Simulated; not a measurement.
A single-point calculation of Zn₃CdTe₄, ordered on the rocksalt lattice (I4/mmm) with 8 atoms a cell with a PAW code, at the level r2SCAN. Cell and atoms come from a relaxation with r2SCAN.

```yaml
crystal:
  lattice:
    - [-2.9207688344, 2.9207688344, 5.8103775475]
    - [2.9207688344, -2.9207688344, 5.8103775475]
    - [2.9207688344, 2.9207688344, -5.8103775475]
  atoms:
    - { symbol: Cd, position: [0.0, 0.0, 0.0] }
    - { symbol: Te, position: [0.7387084324, 0.7387084324, 0.0] }
    - { symbol: Zn, position: [0.25, 0.75, 0.5] }
    - { symbol: Te, position: [0.0, 0.5, 0.5] }
    - { symbol: Zn, position: [0.5, 0.5, 0.0] }
    - { symbol: Te, position: [0.2612915676, 0.2612915676, 0.0] }
    - { symbol: Zn, position: [0.75, 0.25, 0.5] }
    - { symbol: Te, position: [0.5, 0.0, 0.5] }
kpoints:
  mp_grid: { grid: [6, 6, 6] }
  band_path:
    path:
      - [0.0, 0.0, 0.0]
      - [0.0, 0.0, 0.5]
      - [0.25, 0.25, 0.25]
      - [0.0, 0.5, 0.0]
      - [0.5, 0.5, -0.5]
      - [0.3131721524, 0.6868278476, -0.3131721524]
      - [-0.3131721524, 0.3131721524, 0.3131721524]
      - [-0.1263443048, 0.1263443048, 0.5]
      - [0.5, 0.5, -0.1263443048]
      - [0.0, 0.0, 0.3333333333]
      - [0.4813172152, 0.5186827848, -0.4813172152]
    npoints: 1
hamiltonian:
  xc: r2scan
scf:
  occupations: { method: fermi_dirac, width: 0.02 }
  n_extra_bands: 6
output:
  forces: true
  stress: true
  eigenvalues: true
```

In the abridged output below, numbers in square brackets stand for lines, or ends of lines, that were taken out.
```
scf.n_extra_bands = 6 over 60 filled bands (N_el = 120.0): the run solves 66 bands
Functional definition: r2SCAN
Crystal: 8 atoms, lattice volume = 198.271 Å³
Basis set: ecut = 500 eV, 4989 PW (Γ)
Symmetry: 16 space group operations
Space group: I4/mmm (ITA 139)
k-points: 30 of 216
SCF 1 converged in 9 iterations: F = -46226.492321 eV  dr2 = 1.88e-8
SCF converged after 9 iterations
Free energy (F): -46226.492321 eV
Internal energy: -46226.488640 eV  (E = F + TS)
E sigma→0 (E₀):  -46226.490481 eV
Entropy (-TS):   -0.003681 eV (-0.460 meV/atom)
[1]
--- Forces (eV/Å), atoms counted from 1 ---
  atom   1  Cd      0.00000      0.00000      0.00000
  atom   2  Te      0.00000      0.00000    -0.00321
  atom   3  Zn      0.00000      0.00000      0.00000
  atom   4  Te      0.00000      0.00000      0.00000
  atom   5  Zn      0.00000      0.00000      0.00000
  atom   6  Te      0.00000      0.00000      0.00321
  atom   7  Zn      0.00000      0.00000      0.00000
  atom   8  Te      0.00000      0.00000      0.00000
--- Stress (GPa, compression-positive) ---
[2]
--- Band table (eV; the first three rows and the last of 30) ---
[3]
```

The rows of the band table are 0: (0, 0, 0) = Γ, 1: (0, 0, 1/6), 2: (0, 0, 1/3), 29: (-1/2, -1/2, -1/2) = M.

Question: Fill in the blanks. They hold the Fermi energy and the band table, the stress.

Answer:
```
[1]
Fermi energy:    9.556957 eV
[2]
        0.003572       0.000000       0.000000
        0.000000       0.003572       0.000000
        0.000000       0.000000      -0.026973
  P = ⅓ Tr σ = -0.0066 GPa (-0.066 kbar)
[3]
  k-point 0: bands = […, 5.9090, 7.1828, 7.1828, 8.1900, 9.1552, 9.2508, 9.2508, 10.8922, 12.0978, 12.5202, …]
  k-point 1: bands = […, 7.2714, 7.3101, 7.5017, 7.7564, 8.8093, 9.4432, 9.5943, 12.0599, 12.3178, 12.4482, …]
  k-point 2: bands = […, 8.1130, 8.2299, 8.4169, 8.8484, 8.9141, 9.7185, 10.9952, 12.3756, 12.7186, 13.5930, …]
  k-point 29: bands = […, 7.2520, 7.2520, 8.0144, 8.0519, 8.0519, 8.1454, 8.1454, 8.3867, 11.1117, 11.3578, …]
```
The trailing digits, and the zero of the energies, depend on the potentials and thresholds.

With r2SCAN the bands overlap by 1.57 eV (counted from 1, band 60 peaks at Γ–X (0.67 of the way from Γ) and band 61 bottoms out at M): no gap. The gap is the least over the mesh and the extra points. The mean stress is close to zero (-0.01 GPa).

Command: `dft run input.yaml --threads 2 --pin off --max-ram 29491MiB --backend cpu --events-out ev --progress --plain --runs-dir out`. It took 25 s on 2 threads of AMD EPYC 7R13 Processor (Zen 3), with other jobs on the host; peak host memory 1.5 GiB.

These are computed values for a spin-unpolarised cell that may be hypothetical; none is a measurement.

Spin-orbit coupling is left out.

Overlapping bands make a metal at that level, for which these meshes are coarse; small forces, stresses and energy differences are uncertain.
